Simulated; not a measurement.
A crystal relaxed with r2SCAN in a PAW code has space group Cm (No. 8) and a = 12.180 Å, b = 3.012 Å, c = 5.757 Å, β = 103.6°.

| atom | site | x | y | z |
| --- | --- | --- | --- | --- |
| Ga | 2a | 0.1574 | 0.5000 | 0.3150 |
| Ga | 2a | 0.3420 | 0.0000 | 0.6865 |
| Ga | 2a | 0.0903 | 0.0000 | 0.7952 |
| Xx | 2a | 0.4103 | 0.5000 | 0.2065 |
| O | 2a | 0.4905 | 0.0000 | 0.2523 |
| O | 2a | 0.0039 | 0.5000 | 0.7410 |
| O | 2a | 0.1739 | 0.0000 | 0.5637 |
| O | 2a | 0.3287 | 0.5000 | 0.4304 |
| O | 2a | 0.3396 | 0.5000 | 0.8998 |
| O | 2a | 0.1633 | 0.0000 | 0.1097 |

The r2SCAN gap is indirect, 3.56 eV (k = (0.448, -0.458, -1/2) to Γ), below the direct gap of 3.67 eV at Γ. The HSE06 gap is indirect, 4.70 eV (k = (0.448, -0.458, -1/2) to Γ), below the direct gap of 4.81 eV at Γ. With PBE the valence top lies at M₂–D (0.20 of the way from M₂) and the conduction bottom at Γ, 2.88 eV higher; the smallest vertical gap, at Γ, is 2.98 eV. Meshes: r2SCAN 8×8×6, HSE06 6×6×4, PBE 8×8×6. r2SCAN's ε∞ is 3.5, 3.6 and 3.5 along x, y and z.

Problem. Which element is Xx?
A. In
B. Tl
C. Al
D. B

Solution. C. Xx is Al: AlGa3O6 on the sites of β-Ga2O3 (relaxed group Cm). Around Ga lie 6 O at 1.93–2.05 Å; around Ga lie 6 O at 1.92–2.09 Å; around Ga lie 4 O at 1.82–1.86 Å; around Al lie 4 O at 1.77–1.80 Å; around O lie 2 Al at 1.78 Å and 1 Ga at 1.98 Å; around O lie 3 Ga at 1.82–1.92 Å; around O lie 4 Ga at 1.86–2.05 Å; around O lie 1 Al at 1.80 Å and 3 Ga at 2.04–2.09 Å (further sites aren't listed).

The calculation is spin-unpolarised, and the structure need not be a phase that has been made.

Where an edge lies off the special points, it is a point of the mesh or the k point where a search put PBE's edge or least direct gap, reused for the other functionals, whose own edges may lie a little apart; PBE's own value is read along its path and can be a few hundredths of an eV high.

Coordinates of k points refer to the reciprocal vectors of the primitive cell of the runs.

The meshes of the hybrids are coarse, so their gaps aren't converged to the digits shown.

For a response run the program warns that the ground state's bands aren't all converged, so ε∞ carries an extra error.

Time and hardware: 7 timed runs behind this (inputs of 10 atoms) took 28 s to 6.3 min of wall time each (median 3.2 min), on 2 threads of AMD EPYC 7R13 (Zen 3), plus one NVIDIA H100 GPU for 3 of the runs. For example: PBE band structure, 28 s on 2 threads; r2SCAN single point, 51 s on 2 threads; PBE relaxation, 2 min on 2 threads; r2SCAN relaxation, 3.2 min on 2 threads; HSE06 single point, 3.8 min on one NVIDIA H100 GPU, with 2 threads. The times give a sense of scale, and aren't a controlled comparison. The hosts were shared with other jobs. The program was a development build.
